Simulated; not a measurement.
An input:

```yaml
crystal:
  lattice:
    - [6.8163333054, 0.0, 0.0]
    - [0.0, 6.8163333054, 0.0]
    - [0.0, 0.0, 6.8163333054]
  atoms:
    - { symbol: Na, position: [1.0, 0.0, 1.0] }
    - { symbol: Na, position: [0.5, 0.5, 0.5] }
    - { symbol: Na, position: [0.25, 1.0, 0.5] }
    - { symbol: Na, position: [0.75, 0.0, 0.5] }
    - { symbol: Na, position: [0.5, 0.25, 1.0] }
    - { symbol: Na, position: [0.5, 0.75, 0.0] }
    - { symbol: Na, position: [0.0, 0.5, 0.25] }
    - { symbol: Na, position: [0.0, 0.5, 0.75] }
hamiltonian:
  xc: revpbe
  pseudopotentials:
    kind: paw
    paw:
      Na: "pseudopotentials/Na.paw"
basis:
  ecutwfc: 420
  fft_grid_basis: typed
kpoints:
  mp_grid: { grid: [5, 5, 5], shift: [0, 0, 0] }
magnetization:
  spin_polarized: false
scf:
  occupations: { method: fermi_dirac, width: 0.1 }
output:
  write_density: true
  write_potential: true
  elf: true
  volumetric_format: npy
```

and its output:

```
Engine: dft, aarch64-unknown-linux-gnu
Pseudopotentials: kind: paw
Pseudopotential: Na, paw, valence charge 9, recommended cutoff 420 eV (normal) 
Functional definition: revPBE
  parameter kappa = 1.245
  parameter beta = 0.06672455060314922
  exchange = pbe_x(kappa = kappa, mu = beta*pi^2/3)
  correlation = pbe_c(beta = beta)
Crystal: 8 atoms, lattice volume = 316.703 Å³
Basis set: ecut = 420 eV, 6187 PW (Γ)
Bands: 44, of which v1, the nominal top of the filled ones, is band 36 counted from 1 (35 counted from 0)
Symmetry: 48 space group operations
Space group: Pm-3n (ITA 223), of the structure as read, at distance tolerance 6.8e-5 Å
k-points: 10 of 125
Non-local potential: Na, projectors of the file, l = 0: 3, l = 1: 2, l = 2: 1
PAW form: soft (Blöchl's): semilocal exchange-correlation on the pseudo side does not see the compensation charge
PAW frozen core: Na, regenerated for the run's functional, and the local potential with it (the file was generated under x = pbe(κ = 0.804, μ = 0.2195149727645171), c = pbe(β = 0.06672455060314922))
PAW one-centre angular grid: Na, 110 points (default); XC on 64 Gauss nodes
Initial density: superposition of atomic densities (neutral atoms: chi_scale 0, normalization atom), corrected by the library's trained network
Initial wavefunctions: pseudopotential atomic-orbital guess
Functional: x = revpbe(κ = 1.245, μ = 0.2195149727645171), c = pbe(β = 0.06672455060314922)
SCF iter   1: F=—  HF=-11906.967038 eV  |F-HF|=—  |Δ(HF+E_count)|=         —  Δρ=2.03e-3  dr2=7.81e-3  ethr=1.77e-3  ⟨swp⟩=9.7  Hψ=1898  notcnv=0
SCF iter   2: F=—  HF=-11906.964259 eV  |F-HF|=—  |Δ(HF+E_count)|=   2.78e-3  Δρ=7.33e-4  dr2=2.00e-3  ethr=1.08e-5  ⟨swp⟩=2.0  Hψ=848  notcnv=0
SCF iter   3: F=—  HF=-11906.964814 eV  |F-HF|=—  |Δ(HF+E_count)|=   5.55e-4  Δρ=3.21e-4  dr2=6.68e-4  ethr=2.77e-6  ⟨swp⟩=2.1  Hψ=804  notcnv=0
SCF iter   4: F=—  HF=-11906.964998 eV  |F-HF|=—  |Δ(HF+E_count)|=   1.83e-4  Δρ=8.10e-5  dr2=3.97e-5  ethr=9.28e-7  ⟨swp⟩=2.0  Hψ=482  notcnv=0
SCF iter   5: F=—  HF=-11906.964953 eV  |F-HF|=—  |Δ(HF+E_count)|=   4.42e-5  Δρ=1.45e-5  dr2=9.71e-7  ethr=5.52e-8  ⟨swp⟩=2.1  Hψ=499  notcnv=0
SCF iter   6: F=—  HF=-11906.964954 eV  |F-HF|=—  |Δ(HF+E_count)|=   1.00e-6  Δρ=4.27e-6  dr2=1.24e-7  ethr=1.35e-9  ⟨swp⟩=2.0  Hψ=500  notcnv=0
SCF iter   7: F=-11906.964954 eV  HF=-11906.964954 eV  |F-HF|=8.21e-9  |Δ(HF+E_count)|=   4.29e-8  Δρ=1.55e-6  dr2=1.54e-8  ethr=1.39e-10  ⟨swp⟩=4.8  Hψ=1223  notcnv=0
SCF 1 converged in 7 iterations: F = -11906.964954 eV  dr2 = 1.54e-8
SCF converged after 7 iterations
Free energy (F): -11906.964954 eV
Harris-Foulkes:  -11906.964954 eV  (|F-HF|=8.21e-9)
Internal energy: -11906.834773 eV  (E = F + TS)
E sigma→0 (E₀):  -11906.899864 eV
Entropy (-TS):   -0.130182 eV (-16.273 meV/atom)
Fermi energy:    1.623156 eV
--- Per-component energies (eV) ---
  E_band       = -1946.196531
  E_kinetic    = 960.850048
  E_local      = -11713.297270  (includes V_loc(G=0)·N_el)
  E_nonlocal   = 918.970163
  E_hartree    = 4298.422847
  E_xc         = -308.523774
  E_vxc        = -394.051359  (∫ρ·V_xc dr)
  E_paw        = -2118.278657  (= ΣΔE_a)
  E_vpaw       = -315.508827  (= ΣTr[D̂ρ^β])
  E_aug_tail   = -0.000257  (compensation charges beyond the density's cutoff)
  E_ewald      = -3944.833584
  E_core_change = -0.144290  (= ΣΔE_core)
  E_smearing   = -0.130182  (= −TS)
  E_closure    = 0.000000  (closes the sum)
  Σ components = -11906.964954   (vs F -11906.964954, Δ=0.00e0)
--- Band table (eV; the first three rows and the last of 10) ---
  k-point 0: bands = ["-51.6090", "-51.6086", "-51.6086", "-51.6066", "-51.6066", "-51.6066", "-51.6013", "-51.6012", "-23.4417", "-23.4417", "-23.4388", "-23.4083", "-23.4083", "-23.4083", "-23.4028", "-23.4028", "-23.4028", "-23.3955", "-23.3955", "-23.3955", "-23.3938", "-23.3938", "-23.3938", "-23.3919", "-23.3919", "-23.3919", "-23.3895", "-23.3895", "-23.3895", "-23.3878", "-23.3878", "-23.3878", "-1.5625", "1.6378", "1.6378", "1.6378", "1.7085", "1.7085", "1.7147", "4.4725", "4.4725", "4.4725", "4.6575", "4.6575"]
  k-point 1: bands = ["-51.6089", "-51.6086", "-51.6085", "-51.6068", "-51.6066", "-51.6066", "-51.6013", "-51.6013", "-23.4417", "-23.4405", "-23.4360", "-23.4081", "-23.4081", "-23.4064", "-23.4034", "-23.4034", "-23.4017", "-23.3995", "-23.3955", "-23.3955", "-23.3937", "-23.3937", "-23.3937", "-23.3926", "-23.3926", "-23.3921", "-23.3906", "-23.3898", "-23.3887", "-23.3887", "-23.3877", "-23.3877", "-1.4294", "0.5312", "1.7599", "1.7599", "1.8353", "1.8395", "2.9852", "3.5945", "3.5945", "3.6932", "3.8530", "4.7803"]
  k-point 2: bands = ["-51.6088", "-51.6087", "-51.6080", "-51.6073", "-51.6066", "-51.6066", "-51.6013", "-51.6013", "-23.4416", "-23.4410", "-23.4251", "-23.4112", "-23.4078", "-23.4078", "-23.4041", "-23.4041", "-23.4013", "-23.3977", "-23.3954", "-23.3954", "-23.3949", "-23.3948", "-23.3948", "-23.3936", "-23.3932", "-23.3926", "-23.3922", "-23.3922", "-23.3878", "-23.3878", "-23.3876", "-23.3876", "-1.0317", "-0.3752", "2.1196", "2.1196", "2.2018", "2.2062", "2.7616", "2.7616", "2.8700", "2.8823", "4.6539", "5.1490"]
  k-point 9: bands = ["-51.6080", "-51.6079", "-51.6079", "-51.6073", "-51.6073", "-51.6073", "-51.6013", "-51.6013", "-23.4263", "-23.4263", "-23.4259", "-23.4124", "-23.4124", "-23.4123", "-23.4012", "-23.4011", "-23.4006", "-23.4006", "-23.3996", "-23.3996", "-23.3979", "-23.3973", "-23.3935", "-23.3935", "-23.3931", "-23.3931", "-23.3913", "-23.3911", "-23.3911", "-23.3905", "-23.3905", "-23.3905", "0.0152", "0.6592", "0.6592", "0.6606", "1.2955", "1.2955", "1.2982", "1.9244", "5.5579", "5.5618", "5.5618", "6.0367"]
```

Launched by

```sh
dft run input.yaml --threads 4 --pin off --max-ram 8192MiB --backend cpu --events-out ev --progress --plain --runs-dir out
```

On 4 threads of Arm Neoverse V1 (shared host) this took about 2.5 s of wall time and 7.8 s of CPU time, with 0.59 GiB at the peak.
